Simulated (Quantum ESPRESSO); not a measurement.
# MgO(001), stepped through the number of layers, part 7 of 11

Wanted: a table for MgO(001) against the number of layers, and what can be fitted to it.

Quantum ESPRESSO 7.5; plane-wave DFT, PBE, GBRV ultrasoft pseudopotentials.

So far. Step 11 (Potential by pp.x, 3 layers): The slope in the vacuum is 0.100 eV/Å for an applied 0.10 V/Å, as it should be. Step 13 (Relaxation with pw.x, 4 layers): The relaxation lowers the energy by 3 meV an atom.

## 15. Ground state, 4 layers: field 0.1 V/Å

Contents of m1.f1.in:

```
&control
  prefix = 'm1.f1'
  outdir = './out'
  pseudo_dir = './pseudo'
  calculation = 'scf'
  tprnfor = .true.
  tefield = .true.
  dipfield = .true.
/
&system
  ibrav = 0
  nat = 8
  ntyp = 2
  ecutwfc = 40
  ecutrho = 200
  occupations = 'fixed'
  edir = 3
  emaxpos = 0.97
  eopreg = 0.04
  eamp = 0.00194469
  nbnd = 36
/
&electrons
  conv_thr = 1e-09
  mixing_beta = 0.4
  electron_maxstep = 120
  mixing_mode = 'plain'
  startingpot = 'file'
/
ATOMIC_SPECIES
  Mg  24.3050  mg_pbe_v1.4.uspp.F.UPF
  O   15.9990  o_pbe_v1.2.uspp.F.UPF
CELL_PARAMETERS angstrom
  3.00734847000000 0.00000000000000 0.00000000000000
  0.00000000000000 3.00734847000000 0.00000000000000
  0.00000000000000 0.00000000000000 22.35328865696949
ATOMIC_POSITIONS crystal
  Mg  0.000000000000 0.000000000000 0.358144864100
  O   0.500000000000 0.500000000000 0.355941303600
  Mg  0.500000000000 0.500000000000 0.452087084100
  O   0.000000000000 0.000000000000 0.452531398900
  Mg  0.000000000000 0.000000000000 0.547912915900
  O   0.500000000000 0.500000000000 0.547468601100
  Mg  0.500000000000 0.500000000000 0.641855135900
  O   0.000000000000 0.000000000000 0.644058696400
K_POINTS automatic
  6 6 1 0 0 0
```

On the command line:

```console
> cp -r out/m1.f0.save out/m1.f1.save
> OMP_NUM_THREADS=1 mpirun -n 8 pw.x -nk 2 -in m1.f1.in > m1.f1.out
```

What it wrote:

```text
[banner, memory and clock lines left out]
Program PWSCF v.7.5 starts
[...]
number of electrons       =        64.00
     number of Kohn-Sham states=           36
     kinetic-energy cutoff     =      40.0000  Ry
     charge density cutoff     =     200.0000  Ry
[...]
number of k points=    20
[...]
Dense  grid:    65171 G-vectors     FFT dimensions: (  25,  25, 192)
[...]
The initial density is read from file :
[...]
negative rho (up, down):  2.624E-04 0.000E+00
[...]
Starting wfcs are   36 randomized atomic wfcs
[...]
negative rho (up, down):  2.619E-04 0.000E+00
[...]
estimated scf accuracy    <       0.00092739 Ry
[...]
negative rho (up, down):  2.619E-04 0.000E+00
[...]
estimated scf accuracy    <       0.00008659 Ry
[...]
negative rho (up, down):  2.620E-04 0.000E+00
[...]
estimated scf accuracy    <       0.00000045 Ry
[...]
negative rho (up, down):  2.621E-04 0.000E+00
[...]
estimated scf accuracy    <       0.00000010 Ry
[...]
negative rho (up, down):  2.621E-04 0.000E+00
[...]
estimated scf accuracy    <       0.00000002 Ry
[...]
negative rho (up, down):  2.621E-04 0.000E+00
[...]
Computed dipole along edir(3) :
        Dipole                0.0649 Ry au,          0.1650 Debye
        Dipole field          0.0006 Ry au,
        E field amplitude [Ha a.u.]:  1.9447E-03
        Potential amp.        0.1092 Ry
        Total length         40.5519 bohr
[...]
highest occupied, lowest unoccupied level (ev):    -0.3545    3.0656
!    total energy              =    -631.42056209 Ry
     estimated scf accuracy    <          8.9E-10 Ry
[...]
one-electron contribution =   -4785.19822192 Ry
     hartree contribution      =    2392.44323972 Ry
     xc contribution           =     -97.63307738 Ry
     ewald contribution        =    1858.96771116 Ry
     electric field correction =      -0.00021367 Ry
     convergence has been achieved in   6 iterations
     negative rho (up, down):  2.621E-04 0.000E+00
[...]
Total force =     0.006251     Total SCF correction =     0.000074
[...]
```

Wall time 11 s (8 MPI ranks of Arm Neoverse V1, shared host); peak memory 0.71 GiB.

Read from the output:

```
free energy                          : -8590.9144 eV
dipole along the normal              : 0.03435 e·Å
valence top, on the run's zero       : -0.3545 eV
conduction bottom, on the run's zero : 3.066 eV
gap by band count                    : 3.420 eV
```

## 16. Relaxing the ions, 4 layers: field 0.1 V/Å

m1.r1.in, as its differences from the input of step 15:

```diff
@@ -1,9 +1,11 @@
 &control
-  prefix = 'm1.f1'
+  prefix = 'm1.r1'
   outdir = './out'
   pseudo_dir = './pseudo'
-  calculation = 'scf'
-  tprnfor = .true.
+  nstep = 90
+  forc_conv_thr = 6e-05
+  calculation = 'relax'
   tefield = .true.
   dipfield = .true.
+  etot_conv_thr = 1e-07
 /
@@ -20,10 +22,9 @@
   eamp = 0.00194469
-  nbnd = 36
 /
 &electrons
-  conv_thr = 1e-09
+  conv_thr = 1e-10
   mixing_beta = 0.4
   electron_maxstep = 120
-  mixing_mode = 'plain'
-  startingpot = 'file'
+/
+&ions
 /
```

On the command line:

```console
> OMP_NUM_THREADS=1 mpirun -n 8 pw.x -nk 2 -in m1.r1.in > m1.r1.out
```

What it wrote:

```text
[banner, memory and clock lines left out]
Program PWSCF v.7.5 starts
[...]
number of electrons       =        64.00
     number of Kohn-Sham states=           32
     kinetic-energy cutoff     =      40.0000  Ry
     charge density cutoff     =     200.0000  Ry
[...]
number of k points=    20
[...]
Dense  grid:    65171 G-vectors     FFT dimensions: (  25,  25, 192)
[...]
negative rho (up, down):  6.228E-04 0.000E+00
[...]
Starting wfcs are   36 randomized atomic wfcs
[...]
negative rho (up, down):  4.186E-04 0.000E+00
[...]
estimated scf accuracy    <       1.84964204 Ry
[...]
negative rho (up, down):  3.354E-04 0.000E+00
[...]
estimated scf accuracy    <       0.15086514 Ry
[...]
negative rho (up, down):  3.324E-04 0.000E+00
[...]
estimated scf accuracy    <       0.03671619 Ry
[...]
negative rho (up, down):  3.142E-04 0.000E+00
[...]
estimated scf accuracy    <       0.00873614 Ry
[...]
negative rho (up, down):  2.903E-04 0.000E+00
[...]
estimated scf accuracy    <       0.00026763 Ry
[...]
negative rho (up, down):  2.750E-04 0.000E+00
[...]
estimated scf accuracy    <       0.00017774 Ry
[...]
negative rho (up, down):  2.681E-04 0.000E+00
[...]
estimated scf accuracy    <       0.00000284 Ry
[...]
negative rho (up, down):  2.649E-04 0.000E+00
[...]
estimated scf accuracy    <       0.00000066 Ry
[...]
negative rho (up, down):  2.634E-04 0.000E+00
[...]
estimated scf accuracy    <       0.00000017 Ry
[...]
negative rho (up, down):  2.628E-04 0.000E+00
[...]
estimated scf accuracy    <       0.00000013 Ry
[...]
negative rho (up, down):  2.625E-04 0.000E+00
[...]
estimated scf accuracy    <          1.6E-09 Ry
[...]
negative rho (up, down):  2.623E-04 0.000E+00
[...]
estimated scf accuracy    <          6.7E-10 Ry
[...]
negative rho (up, down):  2.621E-04 0.000E+00
[...]
highest occupied level (ev):    -0.3545
!    total energy              =    -631.42056209 Ry
     estimated scf accuracy    <          3.4E-11 Ry
[...]
one-electron contribution =   -4785.19811929 Ry
     hartree contribution      =    2392.44313162 Ry
     xc contribution           =     -97.63307196 Ry
     ewald contribution        =    1858.96771116 Ry
     electric field correction =      -0.00021362 Ry
     convergence has been achieved in  13 iterations
     negative rho (up, down):  2.621E-04 0.000E+00
[...]
Total force =     0.006245     Total SCF correction =     0.000018
[...]
negative rho (up, down):  2.620E-04 0.000E+00
[...]
negative rho (up, down):  2.619E-04 0.000E+00
[...]
estimated scf accuracy    <       0.00001524 Ry
[...]
negative rho (up, down):  2.620E-04 0.000E+00
[...]
estimated scf accuracy    <       0.00000145 Ry
[...]
negative rho (up, down):  2.620E-04 0.000E+00
[...]
estimated scf accuracy    <       0.00000009 Ry
[...]
negative rho (up, down):  2.620E-04 0.000E+00
[...]
estimated scf accuracy    <       0.00000001 Ry
[...]
negative rho (up, down):  2.621E-04 0.000E+00
[...]
estimated scf accuracy    <          8.5E-10 Ry
[...]
negative rho (up, down):  2.621E-04 0.000E+00
[...]
estimated scf accuracy    <          1.9E-10 Ry
[...]
negative rho (up, down):  2.621E-04 0.000E+00
[...]
highest occupied level (ev):    -0.3730
!    total energy              =    -631.42058990 Ry
     estimated scf accuracy    <          2.8E-11 Ry
[...]
one-electron contribution =   -4785.18413553 Ry
     hartree contribution      =    2392.43668574 Ry
     xc contribution           =     -97.63308192 Ry
     ewald contribution        =    1858.96018146 Ry
     electric field correction =      -0.00023964 Ry
     convergence has been achieved in   7 iterations
     negative rho (up, down):  2.621E-04 0.000E+00
[...]
Total force =     0.002704     Total SCF correction =     0.000027
[...]
negative rho (up, down):  2.619E-04 0.000E+00
[...]
negative rho (up, down):  2.619E-04 0.000E+00
[...]
estimated scf accuracy    <       0.00000822 Ry
[...]
negative rho (up, down):  2.620E-04 0.000E+00
[...]
estimated scf accuracy    <       0.00000077 Ry
[...]
negative rho (up, down):  2.620E-04 0.000E+00
[...]
estimated scf accuracy    <       0.00000005 Ry
[...]
negative rho (up, down):  2.620E-04 0.000E+00
[...]
estimated scf accuracy    <          6.7E-09 Ry
[...]
negative rho (up, down):  2.621E-04 0.000E+00
[...]
estimated scf accuracy    <          5.0E-10 Ry
[...]
negative rho (up, down):  2.621E-04 0.000E+00
[...]
estimated scf accuracy    <          9.9E-11 Ry
[...]
negative rho (up, down):  2.621E-04 0.000E+00
[...]
estimated scf accuracy    <          2.6E-11 Ry
[...]
negative rho (up, down):  2.621E-04 0.000E+00
[...]
highest occupied level (ev):    -0.3802
!    total energy              =    -631.42059681 Ry
     estimated scf accuracy    <          1.2E-12 Ry
[...]
one-electron contribution =   -4785.16937328 Ry
     hartree contribution      =    2392.42969637 Ry
     xc contribution           =     -97.63308463 Ry
     ewald contribution        =    1858.95242297 Ry
     electric field correction =      -0.00025824 Ry
     convergence has been achieved in   8 iterations
     negative rho (up, down):  2.621E-04 0.000E+00
[...]
Total force =     0.000623     Total SCF correction =     0.000004
[...]
negative rho (up, down):  2.620E-04 0.000E+00
[...]
negative rho (up, down):  2.621E-04 0.000E+00
[...]
estimated scf accuracy    <       0.00000009 Ry
[...]
negative rho (up, down):  2.621E-04 0.000E+00
[...]
estimated scf accuracy    <          3.5E-09 Ry
[...]
negative rho (up, down):  2.621E-04 0.000E+00
[...]
estimated scf accuracy    <          4.6E-10 Ry
[...]
negative rho (up, down):  2.621E-04 0.000E+00
[...]
estimated scf accuracy    <          9.1E-11 Ry
[...]
negative rho (up, down):  2.621E-04 0.000E+00
[...]
estimated scf accuracy    <          6.5E-12 Ry
[...]
negative rho (up, down):  2.621E-04 0.000E+00
[...]
highest occupied level (ev):    -0.3802
!    total energy              =    -631.42059715 Ry
     estimated scf accuracy    <          1.4E-12 Ry
[...]
one-electron contribution =   -4785.15959793 Ry
     hartree contribution      =    2392.42483470 Ry
     xc contribution           =     -97.63307602 Ry
     ewald contribution        =    1858.94750138 Ry
     electric field correction =      -0.00025928 Ry
     convergence has been achieved in   6 iterations
     negative rho (up, down):  2.621E-04 0.000E+00
[...]
Total force =     0.000399     Total SCF correction =     0.000005
[...]
negative rho (up, down):  2.621E-04 0.000E+00
[...]
negative rho (up, down):  2.621E-04 0.000E+00
[...]
estimated scf accuracy    <       0.00000016 Ry
[...]
negative rho (up, down):  2.621E-04 0.000E+00
[...]
estimated scf accuracy    <          6.7E-09 Ry
[...]
negative rho (up, down):  2.621E-04 0.000E+00
[...]
estimated scf accuracy    <          7.1E-10 Ry
[...]
negative rho (up, down):  2.621E-04 0.000E+00
[...]
estimated scf accuracy    <          1.7E-10 Ry
[...]
negative rho (up, down):  2.621E-04 0.000E+00
[...]
estimated scf accuracy    <          1.6E-11 Ry
[...]
negative rho (up, down):  2.621E-04 0.000E+00
[...]
estimated scf accuracy    <          4.6E-12 Ry
[...]
negative rho (up, down):  2.621E-04 0.000E+00
[...]
highest occupied level (ev):    -0.3800
!    total energy              =    -631.42059735 Ry
     estimated scf accuracy    <          3.7E-13 Ry
[...]
one-electron contribution =   -4785.14254570 Ry
     hartree contribution      =    2392.41629292 Ry
     xc contribution           =     -97.63306033 Ry
     ewald contribution        =    1858.93897526 Ry
     electric field correction =      -0.00025950 Ry
     convergence has been achieved in   7 iterations
     negative rho (up, down):  2.621E-04 0.000E+00
[...]
Total force =     0.000110     Total SCF correction =     0.000004
[...]
negative rho (up, down):  2.621E-04 0.000E+00
[...]
negative rho (up, down):  2.621E-04 0.000E+00
[...]
estimated scf accuracy    <       0.00000002 Ry
[...]
negative rho (up, down):  2.621E-04 0.000E+00
[...]
estimated scf accuracy    <          7.7E-10 Ry
[...]
negative rho (up, down):  2.621E-04 0.000E+00
[...]
estimated scf accuracy    <          7.3E-11 Ry
[...]
negative rho (up, down):  2.621E-04 0.000E+00
[...]
estimated scf accuracy    <          1.8E-11 Ry
[...]
negative rho (up, down):  2.621E-04 0.000E+00
[...]
estimated scf accuracy    <          1.6E-12 Ry
[...]
negative rho (up, down):  2.621E-04 0.000E+00
[...]
Computed dipole along edir(3) :
        Dipole                0.0830 Ry au,          0.2110 Debye
        Dipole field          0.0008 Ry au,
        E field amplitude [Ha a.u.]:  1.9447E-03
        Potential amp.        0.0957 Ry
        Total length         40.5519 bohr
[...]
highest occupied level (ev):    -0.3799
!    total energy              =    -631.42059736 Ry
     estimated scf accuracy    <          3.0E-13 Ry
[...]
one-electron contribution =   -4785.13219304 Ry
     hartree contribution      =    2392.41108469 Ry
     xc contribution           =     -97.63305178 Ry
     ewald contribution        =    1858.93382217 Ry
     electric field correction =      -0.00025939 Ry
     convergence has been achieved in   6 iterations
     negative rho (up, down):  2.621E-04 0.000E+00
[...]
Total force =     0.000071     Total SCF correction =     0.000002
[...]
```

It took 57 s on 8 MPI ranks; peak memory 0.7 GiB.

No atom moved by 0.005 Å in the relaxation.

This step gave:

- free energy: -8590.9149 eV
- dipole along the normal: 0.04393 e·Å
- valence top, on the run's zero: -0.3799 eV

(Continued in part 8 of 11.)

[Logs are printed without paths, hosts, clocks, repeated set-up lines and the standing remarks that a program may print on its own settings, such as how far it seeks lower states.]

[Hosts, paths, dates, database ids (printed as entryN), source tags and the programs' standing remarks are cut or masked in the printed files.]

[Maps of the electrostatic potential energy from the unnamed code leave out the sawtooth potential of an applied field or a dipole correction, so their vacuum need not be flat; planar profiles and work functions include it.]
